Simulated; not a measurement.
## ZrHg₃: relaxed-ion elastic tensor

These are results of DFT PBE, scalar-relativistic, plane waves, PAW, not measurements. Plane waves to 420 eV; Γ-centred k mesh 10×10×10; Fermi-Dirac smearing of 0.15 eV. No spin polarisation.

The cell, relaxed at this level:
```
CELL_PARAMETERS angstrom
4.45007 0.00000 0.00000
0.00000 4.45007 0.00000
0.00000 0.00000 4.45007
ATOMIC_POSITIONS crystal
Zr 0.50000 0.50000 0.50000
Hg 0.00000 0.00000 0.50000
Hg 0.00000 0.50000 0.00000
Hg 0.50000 0.00000 0.00000
```

The cell was relaxed from a distorted copy of a database structure. In a metal, frequencies and elastic constants depend on the k mesh and the smearing, soft modes and shear constants most. Spin–orbit coupling is left out, which matters for heavy elements.

(1) Give the relaxed-ion elastic constants (GPa, Voigt order xx yy zz yz xz xy, on the Cartesian axes of the cell above).

(2) Is the crystal stable against homogeneous strain?

(3) And the moduli of a polycrystal (Hill averages)?

Answers

(1)
```
100.3  73.3  73.3   0.0   0.0   0.0
 73.3 100.3  73.3   0.0   0.0   0.0
 73.3  73.3 100.3   0.0   0.0   0.0
  0.0   0.0   0.0  41.1   0.0   0.0
  0.0   0.0   0.0   0.0  41.1   0.0
  0.0   0.0   0.0   0.0   0.0  41.1
```

(2) Yes: the least eigenvalue of the tensor is 27.0 GPa.

(3) B = 82 GPa, G = 26 GPa, E = 71 GPa, ν = 0.36.

Cost: the PBE elastic-constant run behind this (4 atoms in its input) needed 4.1 min of wall time on one thread of Intel Xeon at 2.5 GHz (Skylake/Cascade Lake), with a peak memory of 0.83 GiB. The command was `dft run input.yaml --threads 1 --pin off --max-ram 2560MiB --backend cpu --events-out ev --progress --plain --runs-dir out`. The host was shared with other jobs. The program was a development build.
